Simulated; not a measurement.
# K2Se: response at fixed volumes

This session takes K2Se and sets out to find the volume at zero pressure and see how it responds at chosen volumes.

Computed with an electronic-structure code (DFT PBEsol, scalar-relativistic, plane waves, PAW, unless a step's input says otherwise).

## Step 1: The structure to begin with

It takes space group Fm-3m (No. 225, cubic). Conventional cell: a = 7.372 Å, b = 7.372 Å, c = 7.372 Å, α = 90.00°, β = 90.00°, γ = 90.00°. Around Se (site symmetry m-3m) lie 8 K at 3.19 Å. Around K (site symmetry -43m) lie 4 Se at 3.19 Å.

Structure file:

```
CELL_PARAMETERS angstrom
0.00000 3.68580 3.68580
3.68580 0.00000 3.68580
3.68580 3.68580 0.00000
ATOMIC_POSITIONS crystal
Se 0.00000 0.00000 0.00000
K 0.25000 0.25000 0.25000
K 0.75000 0.75000 0.75000
```

This is a trial structure built by rule; it need not be a known or stable form of this composition.

The cell is the ideal cubic antifluorite prototype; whether it is the stable structure of this composition wasn't checked.

## Step 2: Coarse point 1 of the search for the rest volume

input.yaml

```yaml
crystal:
  lattice:
    - [0.0, 3.6858041185, 3.6858041185]
    - [3.6858041185, 0.0, 3.6858041185]
    - [3.6858041185, 3.6858041185, 0.0]
  atoms:
    - { symbol: Se, position: [0.0, 0.0, 0.0] }
    - { symbol: K, position: [0.25, 0.25, 0.25] }
    - { symbol: K, position: [0.75, 0.75, 0.75] }
basis:
  ecutwfc: 420
kpoints:
  mp_grid: { grid: [4, 4, 4] }
hamiltonian:
  xc: pbesol
scf:
  occupations: { method: gaussian, width: 0.05 }
output:
  forces: true
  stress: true
  eigenvalues: true
```

The run is started by

```bash
$ dft run input.yaml --threads 1 --pin off --max-ram 1228MiB --backend cpu --events-out ev --progress --plain --runs-dir out
```

The program printed (excerpt; [...] marks lines left out):

```text
[...]
SCF converged after 6 iterations
Free energy (F): -8459.471385 eV
[...]
E sigma→0 (E₀):  -8459.471385 eV
Fermi energy:    4.725494 eV
[...]
--- Forces (eV/Å), atoms counted from 1 ---
  atom   1  Se    -0.00000000     0.00000000     0.00000000
  atom   2  K      0.00000000    -0.00000000    -0.00000000
  atom   3  K      0.00000000    -0.00000000     0.00000000
[...]
--- Stress (GPa, compression-positive) ---
        2.064068       0.000000       0.000000
        0.000000       2.064068      -0.000000
        0.000000      -0.000000       2.064068
  P = ⅓ Tr σ = 2.0641 GPa (20.641 kbar)
--- Band table (eV; the first three rows and the last of 8) ---
  k-point 0: bands = ["-41.2750", "-41.2750", "-41.2750", "-41.2727", "-41.2727", "-25.3864", "-25.2944", "-9.0741", "-9.0741", "-9.0741", "-8.8171", "-8.8171", "-8.8171", "-6.5755", "3.3121", "3.3121", "3.3121", "5.8791", "8.8415", "8.8415", "11.2720"]
[...]
```

It took 1.2 s on 1 thread of an x86-64 CPU, shared host; peak memory 0.44 GiB.

## Step 3: Coarse point 2 of the search for the rest volume

input.yaml, as its differences from that of step 2:

```diff
@@ -2,5 +2,5 @@
   lattice:
-    - [0.0, 3.6858041185, 3.6858041185]
-    - [3.6858041185, 0.0, 3.6858041185]
-    - [3.6858041185, 3.6858041185, 0.0]
+    - [0.0, 3.7068167393, 3.7068167393]
+    - [3.7068167393, 0.0, 3.7068167393]
+    - [3.7068167393, 3.7068167393, 0.0]
   atoms:
```

The run is started by

```bash
$ dft run input.yaml --threads 1 --pin off --max-ram 1228MiB --backend cpu --events-out ev --progress --plain --runs-dir out
```

The program printed (excerpt; [...] marks lines left out):

```text
[...]
SCF converged after 6 iterations
Free energy (F): -8459.491220 eV
[...]
E sigma→0 (E₀):  -8459.491220 eV
Fermi energy:    4.577639 eV
[...]
--- Forces (eV/Å), atoms counted from 1 ---
  atom   1  Se    -0.00000000     0.00000000     0.00000000
  atom   2  K      0.00000000    -0.00000000     0.00000000
  atom   3  K      0.00000000     0.00000000     0.00000000
[...]
--- Stress (GPa, compression-positive) ---
        1.634019      -0.000000       0.000000
        0.000000       1.634019      -0.000000
       -0.000000       0.000000       1.634019
  P = ⅓ Tr σ = 1.6340 GPa (16.340 kbar)
--- Band table (eV; the first three rows and the last of 8) ---
  k-point 0: bands = ["-41.4108", "-41.4108", "-41.4108", "-41.4086", "-41.4086", "-25.5398", "-25.4539", "-9.2211", "-9.2211", "-9.2211", "-8.9759", "-8.9759", "-8.9759", "-6.6874", "3.2020", "3.2020", "3.2020", "5.7134", "8.7175", "8.7175", "11.0863"]
[...]
```

Wall time 1.3 s (1 thread of an x86-64 CPU, shared host); peak memory 0.45 GiB.

## Step 4: Coarse point 3 of the search for the rest volume

input.yaml, as its differences from that of step 3:

```diff
@@ -2,5 +2,5 @@
   lattice:
-    - [0.0, 3.7068167393, 3.7068167393]
-    - [3.7068167393, 0.0, 3.7068167393]
-    - [3.7068167393, 3.7068167393, 0.0]
+    - [0.0, 3.8073010068, 3.8073010068]
+    - [3.8073010068, 0.0, 3.8073010068]
+    - [3.8073010068, 3.8073010068, 0.0]
   atoms:
```

The run is started by

```bash
$ dft run input.yaml --threads 1 --pin off --max-ram 1228MiB --backend cpu --events-out ev --progress --plain --runs-dir out
```

The program printed (excerpt; [...] marks lines left out):

```text
[...]
SCF converged after 6 iterations
Free energy (F): -8459.530883 eV
[...]
E sigma→0 (E₀):  -8459.530883 eV
Fermi energy:    3.922868 eV
[...]
--- Forces (eV/Å), atoms counted from 1 ---
  atom   1  Se    -0.00000000     0.00000000     0.00000000
  atom   2  K      0.00000000     0.00000000     0.00000000
  atom   3  K      0.00000000     0.00000000    -0.00000000
[...]
--- Stress (GPa, compression-positive) ---
       -0.024345       0.000000       0.000000
       -0.000000      -0.024345      -0.000000
       -0.000000       0.000000      -0.024345
  P = ⅓ Tr σ = -0.0243 GPa (-0.243 kbar)
--- Band table (eV; the first three rows and the last of 8) ---
  k-point 0: bands = ["-42.0150", "-42.0150", "-42.0150", "-42.0132", "-42.0132", "-26.2396", "-26.1776", "-9.8927", "-9.8927", "-9.8927", "-9.6972", "-9.6972", "-9.6972", "-7.1849", "2.7112", "2.7112", "2.7112", "4.9755", "8.1553", "8.1553", "10.2527"]
[...]
```

It took 1.4 s on 1 thread of an x86-64 CPU, shared host; peak memory 0.45 GiB.

Symmetry fixes shape and atoms, so only the volume is sought, on a coarse mesh:

```csv
try,volume (Å³/atom),pressure (GPa)
1,33.381,2.06
2,33.956,1.63
3,36.793,-0.02
```

## Step 5: Single point at 1.000 V0

input.yaml

```yaml
crystal:
  lattice:
    - [0.0, 3.8073, 3.8073]
    - [3.8073, 0.0, 3.8073]
    - [3.8073, 3.8073, 0.0]
  atoms:
    - { symbol: Se, position: [0.0, 0.0, 0.0] }
    - { symbol: K, position: [0.25, 0.25, 0.25] }
    - { symbol: K, position: [0.75, 0.75, 0.75] }
basis:
  ecutwfc: 420
kpoints:
  mp_grid: { grid: [6, 6, 6] }
hamiltonian:
  xc: pbesol
scf:
  occupations: { method: gaussian, width: 0.02 }
output:
  forces: true
  stress: true
  eigenvalues: true
```

The run is started by

```bash
$ dft run input.yaml --threads 1 --pin off --max-ram 1228MiB --backend cpu --events-out ev --progress --plain --runs-dir out
```

The program printed (excerpt; [...] marks lines left out):

```text
Warning: RAYON_NUM_THREADS=1 ignored (pool sized by the plan → 1); use --threads N
[...]
Pseudopotentials: kind: paw
Pseudopotential: Se, paw, valence charge 16, recommended cutoff 420 eV (normal), Se.paw
Pseudopotential: K, paw, valence charge 9, recommended cutoff 420 eV (normal), K.paw
Functional definition: PBEsol
[...]
Crystal: 3 atoms, lattice volume = 110.378 Å³
Basis set: ecut = 420 eV, 2109 PW (Γ), exchange–correlation on 72×72×72 points (8 copies of the dense FFT grid, shifted against one another)
Bands: 21, of which v1, the nominal top of the filled ones, is band 17 counted from 1 (16 counted from 0)
Symmetry: 48 space group operations
Space group: Fm-3m (ITA 225), of the structure as read, at distance tolerance 4.8e-5 Å
k-points: 16 of 216
[...]
SCF iter   1: F=—  HF=-8459.534131 eV  |F-HF|=—  |Δ(HF+E_count)|=         —  Δρ=2.03e-3  dr2=4.15e-3  ethr=1.77e-3  ⟨swp⟩=6.7  Hψ=1684  notcnv=0
[...]
SCF iter   6: F=-8459.531448 eV  HF=-8459.531448 eV  |F-HF|=2.17e-8  |Δ(HF+E_count)|=   3.44e-7  Δρ=2.54e-6  dr2=6.52e-9  ethr=2.94e-10  ⟨swp⟩=6.1  Hψ=1402  notcnv=0
[...]
SCF converged after 6 iterations
Free energy (F): -8459.531448 eV
[...]
E sigma→0 (E₀):  -8459.531448 eV
Fermi energy:    3.921147 eV
[...]
--- Forces (eV/Å), atoms counted from 1 ---
  atom   1  Se    -0.00000000     0.00000000    -0.00000000
  atom   2  K      0.00000000    -0.00000000     0.00000000
  atom   3  K      0.00000000    -0.00000000    -0.00000000
[...]
--- Stress (GPa, compression-positive) ---
       -0.023942       0.000000       0.000000
       -0.000000      -0.023942      -0.000000
        0.000000      -0.000000      -0.023942
  P = ⅓ Tr σ = -0.0239 GPa (-0.239 kbar)
--- Band table (eV; the first three rows and the last of 16) ---
  k-point 0: bands = ["-42.0166", "-42.0166", "-42.0166", "-42.0149", "-42.0149", "-26.2395", "-26.1776", "-9.8927", "-9.8927", "-9.8927", "-9.6971", "-9.6971", "-9.6971", "-7.1862", "2.7103", "2.7103", "2.7103", "4.9747", "8.1550", "8.1550", "10.2522"]
[...]
```

It took 2 s on 1 thread of an x86-64 CPU, shared host; peak memory 0.49 GiB.

[end of part 1 of 2]
